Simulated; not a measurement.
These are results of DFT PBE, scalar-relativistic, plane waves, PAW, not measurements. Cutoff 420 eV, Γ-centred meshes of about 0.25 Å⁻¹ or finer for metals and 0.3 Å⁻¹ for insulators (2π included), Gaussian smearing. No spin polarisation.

Temperature and zero-point effects are left out.

Two relaxed structures of Sn2Bi2O:

A. Space group P-6m2 (No. 187), hexagonal, a = 3.733 Å, c = 11.408 Å. Sn on its first site has 6 Bi at 3.31 Å and 6 Sn at 3.73 Å; Sn on its second site has 3 O at 2.16 Å, 6 Sn at 3.73 Å and 6 Bi at 3.85 Å; Bi has 3 Sn at 3.31 Å, 6 Bi at 3.73 Å, 3 O at 3.85 Å and 3 Sn at 3.85 Å; around O lie 3 Sn at 2.16 Å, 6 O at 3.73 Å and 6 Bi at 3.85 Å.

B. Space group P4/mmm (No. 123), tetragonal, a = 4.779 Å, c = 7.236 Å. Sn is surrounded by 2 O at 2.39 Å and 4 Bi at 3.13 Å; Bi has 4 Sn at 3.13 Å and 1 Bi at 3.18 Å; O is surrounded by 4 Sn at 2.39 Å.

Problem. Which is lower in energy, and by how much?

Solution. B is lower, by 17 meV/atom. A has space group P-6m2 (No. 187), 27.5 Å³/atom and no gap on its mesh; B has space group P4/mmm (No. 123), 33.1 Å³/atom and no gap. Counting Bi or Sn atoms around O (for each partner element, those within 1.25 times its shortest distance or 1.15 times the sum of covalent radii, where it is the nearest in units of that sum or under 1.3), A has O 3 and B has O 4. The lower one is the more open, so pressure narrows the difference. Both come from trial cells of a structure search, whose lowest cell (Cm, 34.3 Å³/atom) lies 155 meV/atom below the lower of the two.

For metals, differences of a few meV/atom aren't resolved. Spin–orbit coupling, which can matter for Bi, is left out. Cells relaxed within their symmetry can be saddle points. Some structure types and database cells were kept out of the candidates from the start, so a known form may be missing.

Cost: 3 of the runs behind this (PBE cell relaxation; inputs of 5 atoms) took 40 to 88 s of wall time each, on 1 to 4 threads of AMD EPYC 9R45 (Zen 5). Launch command of the longest: `dft run input.yaml --threads 1 --pin off --max-ram 2560MiB --backend cpu --events-out ev --progress --plain --runs-dir out`. The hosts were shared, and the program was a development build.
